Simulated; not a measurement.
The calculation used DFT PBE, scalar-relativistic, plane waves, PAW. Settings: cutoff 420 eV, Γ-centred meshes spaced at most about 0.3 Å⁻¹, and about 0.25 Å⁻¹ or finer for metals (2π included), Gaussian smearing. No spin polarisation.

These are static total energies at zero pressure.

Two forms of Cd3SnS4 were relaxed alike.

A. Space group I4/mmm (No. 139), tetragonal, a = 5.603 Å, c = 11.076 Å. Cd on a site of symmetry 4/mmm is surrounded by 6 S at 2.68–2.80 Å; Cd on a site of symmetry -4m2 is surrounded by 6 S at 2.77–2.80 Å; Sn has 6 S at 2.80–2.86 Å; around S on a site of symmetry mmm lie 4 Cd at 2.77–2.80 Å and 2 Sn at 2.80 Å; S on a site of symmetry 4mm is surrounded by 5 Cd at 2.68–2.80 Å and 1 Sn at 2.86 Å.

B. Space group P4/mmm (No. 123), tetragonal, a = 3.963 Å, c = 11.095 Å. Cd on a site of symmetry 4mm has 6 S at 2.70–2.84 Å; around Cd on a site of symmetry 4/mmm lie 6 S at 2.69–2.80 Å; Sn is surrounded by 6 S at 2.80–2.85 Å; S on a site of symmetry 4mm is surrounded by 5 Cd at 2.69–2.80 Å and 1 Sn at 2.85 Å; around S on a site of symmetry 4/mmm lie 4 Sn at 2.80 Å and 2 Cd at 2.84 Å; 1 more site not described.

**Question.** Which placement of the atoms is lower in energy, and by how much?

**Answer.** They are level within the accuracy (5 meV/atom apart, with A the lower in these runs). The two share one framework of sites and differ in which element sits where. A has Cd and Sn ordered on rock salt sites, space group I4/mmm (No. 139), 21.7 Å³/atom and no gap on its mesh; B has Cd and Sn ordered on rock salt sites, space group P4/mmm (No. 123), 21.8 Å³/atom and no gap. Counting S atoms around Cd and Sn (those within 1.25 times the shortest such distance or 1.15 times the sum of covalent radii), A and B both have Cd 6, Sn 6. Both come from invented guesses. The lowest form computed isn't among them: it has Cd and Sn ordered on zinc blende sites, space group I-42m (No. 121), 28.0 Å³/atom and lies 29 meV/atom below the best shown.

The k mesh leaves some 4 meV/atom of noise in the energy of each metallic cell. The zero gap of I4/mmm, P4/mmm may come from the functional, which often closes small gaps. Cells relaxed within their symmetry can be saddle points.
